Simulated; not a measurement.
The calculation used an electronic-structure code, DFT PBE, scalar-relativistic, plane waves, PAW. Settings: cutoff 420 eV, Γ-centred meshes spaced at most about 0.3 Å⁻¹ (2π included), Gaussian smearing. No spin polarisation in the final relaxations.

Temperature and zero-point effects are left out. All come from trial cells, and lower structures may exist.

Question: Order these relaxed structures of AlB2N3 by energy, lowest first, with the energy over the lowest of them.
1.

```
CELL_PARAMETERS angstrom
2.61238 0.00000 0.00000
0.00000 2.61238 0.00000
0.00000 0.00000 8.38765
ATOMIC_POSITIONS crystal
Al 0.50000 0.50000 0.14334
B 0.00000 0.00000 0.88727
B 0.50000 0.50000 0.71749
N 0.00000 0.00000 0.70055
N 0.00000 0.00000 0.15371
N 0.50000 0.50000 0.89763
```

2.

```
CELL_PARAMETERS angstrom
3.36218 0.00000 0.00000
-0.31782 5.03145 0.00000
-0.76131 -0.86174 6.84003
ATOMIC_POSITIONS crystal
Al 0.03952 0.21427 0.68347
Al 0.57931 0.71484 0.83925
B 0.27194 0.00333 0.05382
B 0.24884 0.52342 0.19112
B 0.73858 0.28207 0.31529
B 0.77249 0.80934 0.30945
N 0.87072 0.06306 0.41554
N 0.96804 0.55411 0.33095
N 0.08392 0.92679 0.85111
N 0.56153 0.38204 0.72210
N 0.40418 0.25879 0.15765
N 0.46092 0.76794 0.13026
```

3.

```
CELL_PARAMETERS angstrom
3.58725 -4.19431 0.00000
3.58725 4.19431 0.00000
0.00000 0.00000 2.62114
ATOMIC_POSITIONS crystal
Al 0.00000 0.00000 0.00000
B 0.36518 0.36518 0.50000
B 0.63482 0.63482 0.50000
N 0.50000 0.50000 0.00000
N 0.17893 0.17893 0.50000
N 0.82107 0.82107 0.50000
```

Answer: 2 (0 meV/atom), 3 (426 meV/atom), 1 (997 meV/atom). Forms: 2 P1; 3 Cmmm; 1 P4mm. Counting B or N atoms around Al (for each partner element, those within 1.25 times its shortest distance or 1.15 times the sum of covalent radii, where it is the nearest in units of that sum or under 1.3; a plus sign parts groups by distance over the sum of covalent radii; a slash parts the counts of unlike sites): cell 2 has Al 4/5+1; cell 3 has Al 4; cell 1 has Al 5. Cell 3 holds B–B pairs (shortest 1.93 Å) (bonds between like non-metal atoms; other contacts aren't counted).

No dispersion correction is applied, so the spacing and binding between layers, chains or molecules are poorly described (Cmmm, P4mm), and this can change margins and order among such cells. A magnetic state wasn't ruled out in cells without spin, among them P4mm. Cells relaxed within their symmetry can be saddle points. The P1 cell of AlB2N3 came from shaking the P4mm one. Some types were kept out of the candidates beforehand, so the set may lack a known form.

Cost: 3 of the runs behind this (PBE cell relaxation; inputs of 6 to 12 atoms) took 18 s to 4.8 min of wall time each, on one thread of Arm Neoverse N1 or Arm Neoverse V2. Launch command: `dft run input.yaml --threads 1 --pin off --max-ram 2560MiB --backend cpu --events-out ev --progress --plain --runs-dir out`. The hosts were shared with other jobs. The program was a development build.
